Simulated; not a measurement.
LuClO, settings compared

Input:

```yaml
crystal:
  lattice:
    - [3.621304, 0.0, 0.0]
    - [0.0, 3.621304, 0.0]
    - [0.0, 0.0, 8.036012]
  atoms:
    - { symbol: Lu, position: [0.75, 0.75, 0.36724] }
    - { symbol: Lu, position: [0.25, 0.25, 0.63276] }
    - { symbol: Cl, position: [0.25, 0.25, 0.1718] }
    - { symbol: Cl, position: [0.75, 0.75, 0.8282] }
    - { symbol: O, position: [0.75, 0.25, 0.5] }
    - { symbol: O, position: [0.25, 0.75, 0.5] }
  symmetry: { tolerance: 0.0003 }
kpoints:
  mp_grid: { grid: [5, 5, 3], shift: [0, 0, 0] }
magnetization:
  spin_polarized: false
scf:
  occupations: { method: methfessel_paxton, width: 0.169 }
hamiltonian:
  pseudopotentials: { kind: paw }
  xc: r2scan
basis:
  ecutwfc: 500
output:
  forces: true
  stress: true
  eigenvalues: true
```

Run with:

```bash
dft run input.yaml --threads 1 --pin off --max-ram 2560MiB --backend cpu --events-out ev --progress --plain --runs-dir out
```

Origin of the cell: a known structure type with other elements, at an estimated volume, so it need not be a known compound.

Output of this run (shortened):

```
Pseudopotentials: kind: paw
Pseudopotential: Lu, paw, valence charge 25, recommended cutoff 500 eV (meta_gga), Lu.paw
Pseudopotential: Cl, paw, valence charge 7, recommended cutoff 500 eV (meta_gga), Cl.paw
Pseudopotential: O, paw, valence charge 6, recommended cutoff 500 eV (meta_gga), O.paw
Functional definition: r2SCAN
  exchange = r2scan_x(k0 = k0, k1 = k1, a1 = a1)
  correlation = r2scan_c
Crystal: 6 atoms, lattice volume = 105.383 Å³
Basis set: ecut = 500 eV, 2685 PW (Γ), exchange–correlation on 108×108×240 points (64 copies of the dense FFT grid, shifted against one another)
Bands: 46, of which v1, the nominal top of the filled ones, is band 38 counted from 1 (37 counted from 0)
Symmetry: 16 space group operations
[… 11 lines left out …]
Initial density: superposition of atomic densities (neutral atoms: chi_scale 0, normalization atom), corrected by the library's trained network
Functional: x = r2scan, c = r2scan; τ floored in thin density (d = 2e-4 eV/Å³)
SCF iter   1: F=—  HF=-32805.951190 eV  Δρ=9.39e-3  dr2=5.67e-2  dr2_τ=2.51e-1
SCF iter   2: F=—  HF=-32806.070261 eV  S|Δr|=    0.00e0  Δρ=6.47e-3  dr2=2.62e-2  dr2_τ=6.53e-3  defer=31
SCF iter   3: F=—  HF=-32806.049071 eV  S|Δr|=    0.00e0  Δρ=3.80e-3  dr2=7.68e-3  dr2_τ=7.40e-4  defer=19
SCF iter   4: F=—  HF=-32806.049307 eV  S|Δr|=    0.00e0  Δρ=6.51e-4  dr2=3.39e-4  dr2_τ=3.79e-5  defer=19
SCF iter   5: F=—  HF=-32806.049345 eV  S|Δr|=    0.00e0  Δρ=2.23e-4  dr2=6.86e-5  dr2_τ=3.62e-6  defer=8
SCF iter   6: F=—  HF=-32806.049342 eV  S|Δr|=    0.00e0  Δρ=1.53e-4  dr2=2.47e-5  dr2_τ=2.10e-6  defer=8
SCF iter   7: F=—  HF=-32806.049339 eV  S|Δr|=    0.00e0  Δρ=3.86e-5  dr2=1.87e-6  dr2_τ=5.71e-8  defer=8
SCF iter   8: F=—  HF=-32806.049339 eV  S|Δr|=    0.00e0  Δρ=1.24e-5  dr2=1.86e-7  dr2_τ=6.94e-9  defer=8
SCF iter   9: F=-32806.049339 eV  HF=-32806.049339 eV  S|Δr|=    0.00e0  Δρ=2.47e-6  dr2=4.98e-9  dr2_τ=6.51e-10
SCF 1 converged in 9 iterations: F = -32806.049339 eV  dr2 = 4.98e-9
SCF converged after 9 iterations
Stability not checked: this state was not tested for a lower state beside it, because cold or Methfessel-Paxton smearing, or corrected tetrahedra, fill the levels in a way that the test cannot read (fill_not_monotonic; […]
Free energy (F): -32806.049339 eV
Harris-Foulkes:  -32806.049339 eV  (|F-HF|=4.21e-9)
Internal energy: -32806.049339 eV  (E = F + TS)
E sigma→0 (E₀):  -32806.049339 eV
Fermi energy:    10.799319 eV
--- Per-component energies (eV) ---
  E_band       = -128.887525
  E_kinetic    = 1527.989741
  E_local      = -21159.021859  (includes V_loc(G=0)·N_el)
  E_nonlocal   = 1294.809497
  E_hartree    = 9282.343033
  E_xc         = -791.127378
  E_vxc        = -1074.403724  (∫ρ·V_xc dr)
  E_paw        = -16422.776818  (= ΣΔE_a)
  E_vpaw       = 657.557868  (= ΣTr[D̂ρ^β])
  E_aug_tail   = 0.002243  (compensation charges beyond the density's cutoff)
  E_vtau       = 59.490087  (kinetic-family band-sum trace: ∫τ·v_τ [+ j·A + Jᵃ·Aᵃ] dr)
  E_ewald      = -6539.286150
  E_core_change = 1.018351  (= ΣΔE_core)
  E_smearing   = 0.000000  (= −TS)
  Σ components = -32806.049339   (vs F -32806.049339, Δ=0.00e0)
--- Forces (eV/Å), atoms counted from 1 ---
  atom   1  Lu    -0.000000     0.000000    -2.426544
  atom   2  Lu     0.000000     0.000000     2.426544
  atom   3  Cl    -0.000000     0.000000     0.281329
  atom   4  Cl     0.000000     0.000000    -0.281329
  atom   5  O     -0.000000     0.000000    -0.000000
  atom   6  O      0.000000     0.000000     0.000000
  max |Σ_I F_I| component: 5.00e-16 eV/Å
--- Stress (GPa, compression-positive) ---
        9.722011       0.000000      -0.000000
        0.000000       9.722011       0.000000
       -0.000000       0.000000       5.711868
  P = ⅓ Tr σ = 8.3853 GPa (83.853 kbar)
```

The same input was run again with these changes:

1. `scf.eigensolver.kind` default → davidson; `hamiltonian.dispersion` default → d3bjatm
2. `kpoints.mp_grid.grid` [5, 5, 3] → [2, 2, 2]; `hamiltonian.xc` r2scan → pbe
3. `crystal.symmetry` { tolerance: 0.0003 } → { detect: false }
4. `basis.ecutwfc` 500 → "250 eV"

```csv
run,end,SCF iterations,P (GPa),max force component (eV/Å),moment (μB),ΔE(σ→0) (meV/atom)
base,converged,9,8.39,2.427,–,0
1,converged,8,7.57,2.427,–,–
2,converged,8,12.42,2.684,–,–
3,converged,9,8.39,2.427,–,0.00
4,converged,9,10.44,2.758,–,894.71
```

Energies are compared only where functional, datasets, charge and starting cell are the same.

Not properties of the system: run 2 (too coarse or loose: `kpoints.mp_grid.grid` = [2, 2, 2]), run 4 (too coarse or loose: `basis.ecutwfc` = "250 eV").

Caveats of the base run: no spin-orbit coupling, though heavy elements are present; wide smearing.

Run 4: the cutoff lies below the datasets' advice.

The base run ran for 9.6 s on 1 thread of Arm Neoverse V2, on a shared host, peak memory 0.57 GiB, from the program's own first density.
